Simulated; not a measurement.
**Relaxing nickel (omega (AlB2-type))**

Method: DFT, BLYP, plane waves (420 eV) with PAW, scalar-relativistic. (PAW data from PBE, frozen cores regenerated.)

k-point mesh 9×9×13, Fermi-Dirac smearing 0.1 eV, no spin polarisation. Cell and atoms relax.

Starting structure:

```yaml
crystal:
  lattice:
    - [3.9540713024, 0.0, 0.0]
    - [-1.9770356512, 3.4243261962, 0.0]
    - [0.0, 0.0, 2.4238457083]
  atoms:
    - { symbol: Ni, position: [0.0, 0.0, 0.0] }
    - { symbol: Ni, position: [0.3333333333, 0.6666666667, 0.5] }
    - { symbol: Ni, position: [0.6666666667, 0.3333333333, 0.5] }
hamiltonian:
  xc: blyp
  pseudopotentials:
    kind: paw
    paw:
      Ni: "pseudopotentials/Ni.paw"
basis:
  ecutwfc: 420
  fft_grid_basis: typed
kpoints:
  mp_grid: { grid: [9, 9, 13], shift: [0, 0, 0] }
magnetization:
  spin_polarized: false
scf:
  occupations: { method: fermi_dirac, width: 0.1 }
relax:
  max_steps: 60
  f_tol: 0.01
  cell: {}
```

Question: What cell does the relaxation end in?

Answer: P6/mmm with a = 4.061 Å, c = 2.443 Å (c/a = 0.602); 11.64 Å³ per atom against 10.94 at the start (6.4 %).

Question: How much energy does the relaxation gain?

Answer: 26.8 meV per atom.

Path of the relaxation (the plane waves are chosen anew near the end, which can shift the energy a little):

```csv
step,E − E(final) (meV/atom),V (Å³/atom),P (GPa),max force (eV/Å)
0,26.76,10.940,11.89,0.000
1,7.24,11.276,5.60,0.000
2,0.57,11.592,0.56,0.000
3,0.47,11.631,-0.02,0.000
4,0.46,11.630,0.00,0.000
5,0.00,11.630,0.08,0.000
6,0.00,11.635,0.00,0.000
7,0.00,11.635,0.00,0.000
```

Spin polarisation is off here; a magnetic state may lie lower.

Cost: the BLYP relaxation behind this (3 atoms in its input) took 14 s (wall time) on 2 threads (processor not recorded). The program was a development build.
